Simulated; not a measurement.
Computed with DFT PBE, scalar-relativistic, plane waves, PAW. All cells share a 420 eV cutoff and Γ-centred k meshes spaced about 0.3 Å⁻¹ or finer (0.25 for metals, 2π included). No spin polarisation.

All energies are static (0 K, no zero-point motion).

Compare these two cells of Sb5S2, each relaxed at this level.

A.

```xyz
7
Lattice="2.0454 1.1809 14.2375 -2.0454 1.1809 14.2375 0.0000 -2.3618 14.2375" Properties=species:S:1:pos:R:3 pbc="T T T"
Sb    0.0000    0.0000   18.3458
Sb    0.0000    0.0000   30.3963
Sb    0.0000    0.0000   24.3666
Sb    0.0000    0.0000   12.3161
Sb    0.0000    0.0000    0.0000
S     0.0000    0.0000    5.4272
S     0.0000    0.0000   37.2852
```

B.

```xyz
7
Lattice="2.0608 1.1898 13.3363 -2.0608 1.1898 13.3363 0.0000 -2.3796 13.3363" Properties=species:S:1:pos:R:3 pbc="T T T"
Sb    0.0000    0.0000    0.0000
Sb    0.0000    0.0000   17.0428
Sb    0.0000    0.0000   22.9662
Sb    0.0000    0.0000    5.3557
Sb    0.0000    0.0000   34.6533
S     0.0000    0.0000   28.1691
S     0.0000    0.0000   11.8399
```

Question: Which placement of the atoms is lower in energy, and by how much?

Answer: B is lower, by 122 meV/atom. The two share one framework of sites and differ in which element sits where. A has space group R-3m (No. 166), 29.5 Å³/atom and no gap on its mesh; B has space group R-3m (No. 166), 28.0 Å³/atom and no gap. Counting Sb atoms around S (those within 1.25 times the shortest such distance or 1.15 times the sum of covalent radii; a plus sign parts nearer from farther groups), A has S 3 and B has S 3+3. A and B both hold Sb–Sb nets. Both come from invented guesses.

Weakly bound directions are ill-defined at this level, which has no dispersion term (R-3m at 29.5 Å³/atom, R-3m at 28.0 Å³/atom), and this can change margins and order among such cells. These runs have no spin–orbit coupling, which can matter for Sb. In R-3m at 29.5 Å³/atom, R-3m at 28.0 Å³/atom an odd number of electrons in the primitive cell allows no gap without spin; a larger cell or a magnetic state could open one.

Run times: 12 of the runs behind this (PBE cell relaxation; inputs of 7 to 14 atoms) took 53 s to 18 min of wall time each (median 4.3 min), on one thread of Arm Neoverse V1. Launch command: `dft run input.yaml --threads 1 --pin off --max-ram 2560MiB --backend cpu --events-out ev --progress --plain --runs-dir out`. The hosts were shared, and the program was a development build.
